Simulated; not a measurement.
Input and command of a calculation (plane waves; scalar-relativistic PAW potentials unless the input names others):

```yaml
crystal:
  lattice:
    - [4.978313112, 0.0, 0.0]
    - [0.0, 4.978313112, 0.0]
    - [0.0, 0.0, 4.978313112]
  atoms:
    - { symbol: Sr, position: [0.0, 0.0, 0.0] }
    - { symbol: Ge, position: [0.0, 0.5, 0.5] }
    - { symbol: Ge, position: [0.5, 0.0, 0.5] }
    - { symbol: Ge, position: [0.5, 0.5, 0.0] }
    - { symbol: Pt, position: [0.5, 0.5, 0.5] }
basis:
  ecutwfc: 500
kpoints:
  mp_grid: { grid: [8, 8, 8] }
hamiltonian:
  xc: r2scan
scf:
  occupations: { method: gaussian, width: 0.1 }
  NELM: 400
  max_iter: 50
output:
  forces: true
  eigenvalues: true
  stress: true
```

```bash
dft run input.yaml --threads 1 --pin off --max-ram 2560MiB --backend cpu --events-out ev --progress --plain --runs-dir out
```

Question: Will this input run?

Answer: The program refuses it, because of a keyword of another program (scf.NELM: not typed → 400). Without that key it is accepted.

Abridged log:
```
Error: YAML parse error: error: line 20 column 3: unknown field `NELM`, expected one of max_iter, algorithm, n_extra_bands, self_checks, convergence, lower_state_search, omitted_lower_state_checks, lower_solution_reach, mixing, occupations, eigensolver, initial_density, exx
  --> <input>:20:3
   |
18 | scf:
19 |   occupations: { method: gaussian, width: 0.1 }
20 |   NELM: 400
   |   ^ unknown field `NELM`, expected one of max_iter, algorithm, n_extra_bands, self_checks, convergence, lower_state_search, omitted_lower_state_checks, lower_solution_reach, mixing, occupations, eigensolver, initial_density, exx
21 |   max_iter: 50
22 | output:
   |
```